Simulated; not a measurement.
The base level is DFT PBE, scalar-relativistic, plane waves, PAW. All cells share a 420 eV cutoff and Γ-centred k meshes spaced about 0.3 Å⁻¹ or finer (0.25 for metals, 2π included). No spin polarisation.

Structures of As3Se2, relaxed with PBE:

A.

```
As Se
1.0
     3.66492    0.00000    0.00000
    -1.83246    3.17391    0.00000
     0.00000    0.00000   10.58619
As Se
3 2
Cartesian
  0.0000 0.0000 5.2931
  1.8325 1.0580 9.9021
  0.0000 2.1159 0.6841
  1.8325 1.0580 3.7063
  0.0000 2.1159 6.8799
```

B.

```
As Se
1.0
     5.65362   -1.77649    0.00000
     5.65362    1.77649    0.00000
    -2.30882    0.00000   18.41988
As Se
6 4
Direct
  0.59469 0.59469 0.87903
  0.78768 0.78768 0.96134
  0.40531 0.40531 0.12097
  0.21232 0.21232 0.03866
  0.89990 0.89990 0.46471
  0.10010 0.10010 0.53529
  0.14775 0.14775 0.79861
  0.85225 0.85225 0.20139
  0.45240 0.45240 0.38358
  0.54760 0.54760 0.61642
```

With PBE the energies per atom relative to A are: B −41 meV.

Task: What do the differences become with r2SCAN (500 eV) at these PBE geometries?

Result: The order stays B < A.

```
cell  group  coarse PBE screen (meV/atom, to 10)  PBE, fine mesh (meV/atom)  r2SCAN at the PBE cell (meV/atom)  r2SCAN pressure (GPa)  gap PBE (eV)  gap r2SCAN (eV)
   A  P-3m1                                    0                          0                                  0                   -1.6          0.00             0.00
   B   C2/m                                  -30                        -41                                -43                   -1.2          0.64             0.94
```

Energies count from A, gaps are read on the mesh, and pressure is positive in compression.

Weakly bound directions are ill-defined at this level, which has no dispersion term (P-3m1, C2/m), and this can change margins and order among such cells. Kohn–Sham gaps at this level usually fall short of measured ones. In P-3m1 an odd number of electrons in the primitive cell allows no gap without spin; a larger cell or a magnetic state could open one. Cells relaxed within their symmetry can be saddle points.

Wall time of the runs with 5 to 10 atoms in the input, where recorded: r2SCAN single point (2 runs), 80 s to 6 min each on one thread; PBE cell relaxation (2 runs), 85 s to 6.9 min each on 1 to 4 threads. They ran on AMD EPYC (Zen 3). Launch command of the longest: `dft run input.yaml --threads 1 --pin off --max-ram 2560MiB --backend cpu --events-out ev --progress --plain --runs-dir out`. This isn't a like-for-like benchmark. The hosts were shared, and the program was a development build.
